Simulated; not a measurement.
Level of theory: DFT PBE, scalar-relativistic, plane waves, PAW. All cells share a 420 eV cutoff and Γ-centred k meshes spaced about 0.3 Å⁻¹ or finer (0.25 for metals, 2π included). No spin polarisation in the final relaxations.

Temperature and zero-point effects are left out. All come from trial cells, and lower structures may exist.

Question: Which of these relaxed structures of Ga3P is the lowest in energy?
A.

Space group Pnma (No. 62). a = 6.828 Å, b = 7.438 Å, c = 6.054 Å, α = 90.00°, β = 90.00°, γ = 90.00°
```json
{"atom": "Ga", "site": "4c", "symmetry": ".m.", "x": "0.1382", "y": "0.7500", "z": "0.2651"}
{"atom": "Ga", "site": "8d", "symmetry": "1", "x": "0.6600", "y": "0.5465", "z": "0.6362"}
{"atom": "P", "site": "4c", "symmetry": ".m.", "x": "0.9722", "y": "0.7500", "z": "0.6196"}
```

B.

Space group P3m1 (No. 156). a = 3.901 Å, b = 3.901 Å, c = 12.620 Å, α = 90.00°, β = 90.00°, γ = 120.00°
| atom | site | symmetry | x | y | z |
| --- | --- | --- | --- | --- | --- |
| Ga | 1a | 3m. | 0.0000 | 0.0000 | 0.2119 |
| Ga | 1b | 3m. | 0.3333 | 0.6667 | 0.4656 |
| Ga | 1c | 3m. | 0.6667 | 0.3333 | 0.9516 |
| Ga | 1a | 3m. | 0.0000 | 0.0000 | 0.6790 |
| Ga | 1b | 3m. | 0.3333 | 0.6667 | 0.7963 |
| Ga | 1c | 3m. | 0.6667 | 0.3333 | 0.5679 |
| P | 1b | 3m. | 0.3333 | 0.6667 | 0.2754 |
| P | 1a | 3m. | 0.0000 | 0.0000 | 0.0223 |

C.

Space group P6_3/mmc (No. 194). a = 3.665 Å, b = 3.665 Å, c = 13.626 Å, α = 90.00°, β = 90.00°, γ = 120.00°
```csv
atom,site,symmetry,x,y,z
Ga,2b,-6m2,0.0000,0.0000,0.2500
Ga,4f,3m.,0.3333,0.6667,0.8959
P,2a,-3m.,0.0000,0.0000,0.0000
```

D.

Space group P-4m2 (No. 115). a = 3.728 Å, b = 3.728 Å, c = 6.489 Å, α = 90.00°, β = 90.00°, γ = 90.00°
```tsv
atom	site	symmetry	x	y	z
Ga	2g	2mm.	0.5000	0.0000	0.7784
Ga	1c	-4m2	0.5000	0.5000	0.5000
P	1a	-4m2	0.0000	0.0000	0.0000
```

Answer: D. It has space group P-4m2 (No. 115); the next, B, with space group P3m1 (No. 156), lies 40 meV/atom higher. Counting Ga atoms around P (those within 1.25 times the shortest such distance or 1.15 times the sum of covalent radii, 1.27 where that leaves under three), the lowest and the next both have P 4.

With atoms moved at random, P3m1 (by 23 meV/atom) fell into a lower structure; P-4m2 came back. Without a clear test, and held by symmetry: Pnma and P6_3/mmc. Some types were kept out of the candidates beforehand, so the set may lack a known form.

Timing: 8 of the runs behind this (PBE cell relaxation; inputs of 4 to 16 atoms) took 22 s to 13 min of wall time each (median 73 s), on one thread of Intel Xeon 6975P-C (Granite Rapids). Launch command: `dft run input.yaml --threads 1 --pin off --max-ram 2560MiB --backend cpu --events-out ev --progress --plain --runs-dir out`. The hosts were shared, and the program was a development build.
